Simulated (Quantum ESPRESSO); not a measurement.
**TaZnFeN: single point with PBE**

Crystal: TaZnFeN.

```
CELL_PARAMETERS angstrom
1.57870 0.91147 5.14014
-1.57870 0.91147 5.14014
0.00000 -1.82293 5.14014
ATOMIC_POSITIONS crystal
Ta 0.00588 0.00588 0.00588
Zn 0.25041 0.25041 0.25041
Fe 0.74870 0.74870 0.74870
N 0.49502 0.49502 0.49502
```

The cell was built by a generator and needn't be a form met in nature.

```json
{
 "Program": "Quantum ESPRESSO 7.5",
 "Task": "single point",
 "Functional": "PBE",
 "Potentials or basis": "SSSP 1.3 efficiency PBE",
 "Cutoff": "871 eV",
 "Density cutoff": "10640 eV",
 "k mesh": "10 × 10 × 10",
 "Occupations": "fermi-dirac, width 0.05 eV",
 "Spin": "collinear spin, ferromagnetic start",
 "Starting moments": "[0.0, 0.0, 3.0, 0.0] μB"
}
```

```yaml
Pressure: 58.1 GPa
Largest_force: 9.141 eV/Å
Band_gap_on_the_k_mesh: none (metal or under the smearing width)
Net_moment: 0.00 μB per cell
Absolute_moment: 0.00 μB per cell
Valence_electrons_inside_the_program's_atomic_spheres: Ta 9.00; Zn 18.23; Fe 14.00; N 4.54
```

Forces on the atoms (eV/Å):
```
Ta   0.000  0.000  1.082
Zn   0.000  0.000 -9.141
Fe   0.000  0.000  7.754
N    0.000  0.000  0.305
```

Stress tensor (GPa, compression positive):
```
56.88  0.00  0.00
 0.00 56.88  0.00
 0.00  0.00 60.45
```

Levels at points of the mesh, in eV from the Fermi level:
Spin up:
```
              k point  band 25  band 26  band 27  band 28  band 29  band 30
   (0.00, 0.00, 0.00)    -2.46     0.22     0.22     1.07     2.22     2.22
  (0.00, 0.00, -0.50)    -1.38    -0.59    -0.59     0.52     2.15     2.42
 (0.00, -0.50, -0.50)    -0.98    -0.93    -0.28    -0.21     1.60     1.95
(-0.50, -0.50, -0.50)    -0.37    -0.21    -0.21     0.52     2.78     2.78
```
Spin down:
| k point | band 23 | band 24 | band 25 | band 26 | band 27 | band 28 | band 29 | band 30 | band 31 | band 32 |
| --- | --- | --- | --- | --- | --- | --- | --- | --- | --- | --- |
| (0.00, 0.00, 0.00) | -2.80 | -2.80 | -2.46 | 0.22 | 0.22 | 1.07 | 2.22 | 2.22 | 4.29 | 4.29 |
| (0.00, 0.00, -0.50) | -1.75 | -1.72 | -1.38 | -0.59 | -0.59 | 0.52 | 2.15 | 2.42 | 2.95 | 4.17 |
| (0.00, -0.50, -0.50) | -3.20 | -1.31 | -0.98 | -0.93 | -0.28 | -0.21 | 1.60 | 1.95 | 2.84 | 4.94 |
| (-0.50, -0.50, -0.50) | -2.92 | -2.92 | -0.37 | -0.21 | -0.21 | 0.52 | 2.78 | 2.78 | 2.97 | 4.43 |

Run time: 20 min on 1 thread of Intel(R) Xeon(R) Platinum 8488C (Sapphire Rapids), with other jobs on the host, peak memory 1.1 GiB.

Caveat: the starting moments collapsed, and a magnetic state may lie lower; the pressure on the cell as given is tens of GPa; negative density in the last step hints at a falsely converged state; forces of over 1 eV/Å show positions far from the minimum, so gaps and moduli don't describe the material at rest. The run has no spin-orbit coupling, so splittings on Ta are missing.
